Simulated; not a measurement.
# Energy, volume and coordination in Cd₃SnO

These are results of DFT PBE, scalar-relativistic, plane waves, PAW, not measurements. Settings: cutoff 420 eV, Γ-centred meshes spaced at most about 0.3 Å⁻¹, and about 0.25 Å⁻¹ or finer for metals (2π included), Gaussian smearing. No spin polarisation.

All energies are static (0 K, no zero-point motion). Rows are sorted by volume; energies count from the lowest form computed. Coordination counts Cd or Sn atoms around O (for each partner element, those within 1.25 times its shortest distance or 1.15 times the sum of covalent radii, where it is the nearest in units of that sum or under 1.3; a plus sign parts groups by distance over the sum of covalent radii).

```
row      form    source  atoms  coordination  V (Å³/atom)  gap on mesh (eV)  ΔE (meV/atom)
  1  P6_3/mmc  invented     10           O 6         20.4                 0             62
  2      P3m1  invented      5           O 6         20.8                 0             41
  3      P4mm  invented      5           O 5         20.9                 0              0
  4    I4/mcm  invented     10         O 4+2         21.3                 0             98
  5      Amm2  invented      5           O 4         21.7                 0             11
  6    P4/mmm  invented      5           O 4         21.7                 0              ?
```

The cell of row 6:

```
Cd Sn O
1.0
     3.28477    0.00000    0.00000
     0.00000    3.28477    0.00000
     0.00000    0.00000   10.07653
Cd Sn O
3 1 1
Direct
  0.00000 0.00000 0.20850
  0.00000 0.00000 0.79150
  0.50000 0.50000 0.00000
  0.00000 0.00000 0.50000
  0.50000 0.50000 0.50000
```

Q: Estimate the missing energy, and say where the row ranks.

A: 37 meV/atom, which puts it above row 5 and level, within the accuracy, with row 2. Counting Cd or Sn atoms around O, row 6 has O 4 and the lowest form (row 3) has O 5.

An observed structure of this formula, if there is one, may be missing.

For metals, differences of a few meV/atom aren't resolved. Cells relaxed within their symmetry can be saddle points. Some types were kept out of the candidates beforehand, so the set may lack a known form.
